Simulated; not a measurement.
Gaps and volumes of ordered In(N,P) (zincblende)

Small ordered supercells, each relaxed with r2SCAN; x is the share of P. They stand for particular orderings, not for the random alloy. The cells were built from prototypes, so some may not be known phases; spin polarisation is off.

In4PN3 (I-42m, 8 atoms):
```cif
data_structure
_symmetry_space_group_name_H-M 'I-42m'
_symmetry_Int_Tables_number 121
_cell_length_a 5.2503
_cell_length_b 5.2503
_cell_length_c 10.3018
_cell_angle_alpha 90.000
_cell_angle_beta 90.000
_cell_angle_gamma 90.000
_cell_volume 283.98
loop_
_atom_site_label
_atom_site_type_symbol
_atom_site_symmetry_multiplicity
_atom_site_Wyckoff_symbol
_atom_site_fract_x
_atom_site_fract_y
_atom_site_fract_z
_atom_site_occupancy
N1 N 4 d 0.50000 0.00000 0.25000 1
In1 In 8 i 0.27573 0.72427 0.13539 1
N2 N 2 b 0.50000 0.50000 0.00000 1
P1 P 2 a 0.00000 0.00000 0.00000 1
```

In2PN (R3m, 4 atoms):
```cif
data_structure
_symmetry_space_group_name_H-M 'R3m:H'
_symmetry_Int_Tables_number 160
_cell_length_a 3.8384
_cell_length_b 3.8384
_cell_length_c 19.1719
_cell_angle_alpha 90.000
_cell_angle_beta 90.000
_cell_angle_gamma 120.000
_cell_volume 244.63
loop_
_atom_site_label
_atom_site_type_symbol
_atom_site_symmetry_multiplicity
_atom_site_Wyckoff_symbol
_atom_site_fract_x
_atom_site_fract_y
_atom_site_fract_z
_atom_site_occupancy
N1 N 3 a 0.00000 0.00000 0.00033 1
P1 P 3 a 0.33333 0.66667 0.16430 1
In1 In 3 a 0.33333 0.66667 0.03144 1
In2 In 3 a 0.66667 0.33333 0.22060 1
```

In2PN (Cm, 8 atoms):
```cif
data_structure
_symmetry_space_group_name_H-M 'Cm'
_symmetry_Int_Tables_number 8
_cell_length_a 12.7273
_cell_length_b 3.8494
_cell_length_c 6.6827
_cell_angle_alpha 90.000
_cell_angle_beta 100.738
_cell_angle_gamma 90.000
_cell_volume 321.67
loop_
_atom_site_label
_atom_site_type_symbol
_atom_site_symmetry_multiplicity
_atom_site_Wyckoff_symbol
_atom_site_fract_x
_atom_site_fract_y
_atom_site_fract_z
_atom_site_occupancy
N1 N 2 a 0.49672 0.50000 0.98734 1
P1 P 2 a 0.00312 0.50000 0.51104 1
N2 N 2 a 0.25776 0.00000 0.76455 1
P2 P 2 a 0.24361 0.50000 0.23176 1
In1 In 2 a 0.04223 0.50000 0.15107 1
In2 In 2 a 0.08228 0.00000 0.72926 1
In3 In 2 a 0.32287 0.50000 0.90869 1
In4 In 2 a 0.30141 0.00000 0.46629 1
```

In4P3N (Amm2, 8 atoms):
```cif
data_structure
_symmetry_space_group_name_H-M 'Amm2'
_symmetry_Int_Tables_number 38
_cell_length_a 4.0138
_cell_length_b 8.0621
_cell_length_c 11.3553
_cell_angle_alpha 90.000
_cell_angle_beta 90.000
_cell_angle_gamma 90.000
_cell_volume 367.46
loop_
_atom_site_label
_atom_site_type_symbol
_atom_site_symmetry_multiplicity
_atom_site_Wyckoff_symbol
_atom_site_fract_x
_atom_site_fract_y
_atom_site_fract_z
_atom_site_occupancy
N1 N 2 a 0.00000 0.50000 0.50066 1
P1 P 4 e 0.50000 0.74703 0.24939 1
P2 P 2 a 0.00000 0.50000 0.00290 1
In1 In 2 b 0.50000 0.50000 0.39545 1
In2 In 4 d 0.00000 0.77402 0.11423 1
In3 In 2 b 0.50000 0.50000 0.87374 1
```

d is direct, i indirect.
```json
{"cell": "In4PN3 (I-42m, 8 atoms)", "x": "0.250", "volume (Å³/atom)": "17.75", "gap, PBE (eV)": "0.01 i (N–Γ (0.90) → Γ)", "gap, r2SCAN (eV)": "0.01 i (N–Γ (0.90) → Γ)", "gap, HSE06 (eV)": "0.28 d (Γ)"}
{"cell": "In2PN (R3m, 4 atoms)", "x": "0.500", "volume (Å³/atom)": "20.39", "gap, PBE (eV)": "none (overlap 0.24)", "gap, r2SCAN (eV)": "none (overlap 0.16)", "gap, HSE06 (eV)": "–"}
{"cell": "In2PN (Cm, 8 atoms)", "x": "0.500", "volume (Å³/atom)": "20.10", "gap, PBE (eV)": "none (overlap 0.02)", "gap, r2SCAN (eV)": "0.01 i (Γ–M₂ (0.20) → Γ)", "gap, HSE06 (eV)": "0.11 d (Γ)"}
{"cell": "In4P3N (Amm2, 8 atoms)", "x": "0.750", "volume (Å³/atom)": "22.97", "gap, PBE (eV)": "none (overlap 0.07)", "gap, r2SCAN (eV)": "0.03 i (Γ → Γ–Z (0.20))", "gap, HSE06 (eV)": "0.13 i (Γ–S (0.40) → Γ)"}
```

(1) Which of the orderings at x = 0.500 has the lowest r2SCAN energy?

Results:

(1) In2PN (Cm, 8 atoms); above it In2PN (R3m, 4 atoms) by 85 meV an atom.

No spin-orbit coupling is included; it can move band edges with weight on the heavy atoms by tenths of an eV.

Where bands overlap the cell is a metal at that level, and these k meshes limit energies, forces and stress. Overlaps of a few tenths of an eV in semilocal functionals can be an artefact that a hybrid or GW lifts.

Where an edge lies off the special points, it is a point of the mesh or the k point where a search put PBE's edge or least direct gap, reused for the other functionals, whose own edges may lie a little apart; PBE's own value is read along its path and can be a few hundredths of an eV high.

The meshes of the hybrids are coarse, so their gaps aren't converged to the digits shown.

Wall times: PBE band structure (4 runs, 4 to 8 atoms), 7.3 to 25 s each on 2 to 4 threads; r2SCAN single point (4 runs, 4 to 8 atoms), 12 to 30 s each on 2 to 4 threads; PBE relaxation (3 runs, 4 to 8 atoms), 38 to 61 s each on 2 threads; r2SCAN relaxation (4 runs, 4 to 8 atoms), 47 to 67 s each on 2 to 4 threads; HSE06 single point (3 runs, 8 atoms), 43 s to 1.7 min each on 2 to 4 threads, plus one NVIDIA H100 GPU for 2 of the runs. They ran on 2 to 4 threads of AMD EPYC 7R13 (Zen 3) or Intel Xeon 6975P-C (Granite Rapids), where recorded, plus one NVIDIA H100 GPU for 2 of the runs. Launch command of the longest: `dft run input.yaml --threads 4 --pin off --max-ram 6451MiB --backend cpu --events-out ev --progress --plain --runs-dir out`. This isn't a like-for-like benchmark. Some hosts were shared with other jobs. The program was a development build.
